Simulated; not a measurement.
The calculation used DFT PBE, scalar-relativistic, plane waves, PAW, and for the lanthanide a 4f-in-core norm-conserving potential. All cells share a 690 eV cutoff and Γ-centred k meshes spaced at most about 0.3 Å⁻¹ (about 0.25 or finer for metals, 2π included). No spin polarisation in the final relaxations.

These are static total energies at zero pressure. All come from trial cells, and lower structures may exist.

Task: These unrelaxed guesses for SmO5 are each relaxed within their symmetry. Order them by the energy at which they end, lowest first.
A.

Space group P-6m2 (No. 187). a = 2.901 Å, b = 2.901 Å, c = 10.296 Å, α = 90.00°, β = 90.00°, γ = 120.00°
```csv
atom,site,symmetry,x,y,z
Sm,1f,-6m2,0.6667,0.3333,0.5000
O,2i,3m.,0.6667,0.3333,0.8263
O,1a,-6m2,0.0000,0.0000,0.0000
O,2g,3m.,0.0000,0.0000,0.3485
```

B.

Space group P4/mmm (No. 123). a = 4.199 Å, b = 4.199 Å, c = 4.690 Å, α = 90.00°, β = 90.00°, γ = 90.00°
| atom | site | symmetry | x | y | z |
| --- | --- | --- | --- | --- | --- |
| Sm | 1d | 4/mmm | 0.5000 | 0.5000 | 0.5000 |
| O | 4o | m2m. | 0.8752 | 0.5000 | 0.5000 |
| O | 1a | 4/mmm | 0.0000 | 0.0000 | 0.0000 |

C.

Space group P6/mmm (No. 191). a = 4.733 Å, b = 4.733 Å, c = 3.951 Å, α = 90.00°, β = 90.00°, γ = 120.00°
| atom | site | symmetry | x | y | z |
| --- | --- | --- | --- | --- | --- |
| Sm | 1a | 6/mmm | 0.0000 | 0.0000 | 0.0000 |
| O | 2c | -6m2 | 0.3333 | 0.6667 | 0.0000 |
| O | 3g | mmm | 0.5000 | 0.0000 | 0.5000 |

D.

Space group P6mm (No. 183). a = 4.231 Å, b = 4.231 Å, c = 5.260 Å, α = 90.00°, β = 90.00°, γ = 120.00°
| atom | site | symmetry | x | y | z |
| --- | --- | --- | --- | --- | --- |
| Sm | 1a | 6mm | 0.0000 | 0.0000 | 0.8250 |
| O | 1a | 6mm | 0.0000 | 0.0000 | 0.3163 |
| O | 2b | 3m. | 0.3333 | 0.6667 | 0.4527 |
| O | 2b | 3m. | 0.3333 | 0.6667 | 0.0354 |

Result: D (ends in P6/mmm, 0 meV/atom), A (ends in P-6m2, 0.61 eV/atom), B (ends in P4/mmm, 0.86 eV/atom), C (ends in P6/mmm, 0.89 eV/atom).

Weakly bound directions are ill-defined at this level, which has no dispersion term (P4/mmm, P6/mmm at 12.8 Å³/atom), and this can change margins and order among such cells. In P6/mmm at 12.8 Å³/atom, P-6m2, P4/mmm an odd number of valence electrons (the lanthanide is held trivalent, its 4f shell in the core) allows no gap without spin; another valence of the lanthanide, a larger cell or a magnetic state could open one. O stands nearly free of neighbours here, and without spin polarisation the energy of such atoms comes out too high. A magnetic state wasn't ruled out in cells without spin, among them P6/mmm at 12.8 Å³/atom, P-6m2, P4/mmm. Cells relaxed within their symmetry can be saddle points. Some candidate types were left out of the draw beforehand, so a known form may be missing.

The lanthanide is trivalent by construction, without f bands, f moments or other valences.

Run times: 4 of the runs behind this (PBE cell relaxation; inputs of 6 atoms) needed 76 s to 5.7 min of wall time each, on one thread of Arm Neoverse V1. Launch command: `dft run input.yaml --threads 1 --pin off --max-ram 2560MiB --backend cpu --events-out ev --progress --plain --runs-dir out`. The hosts were shared, and the program was a development build.
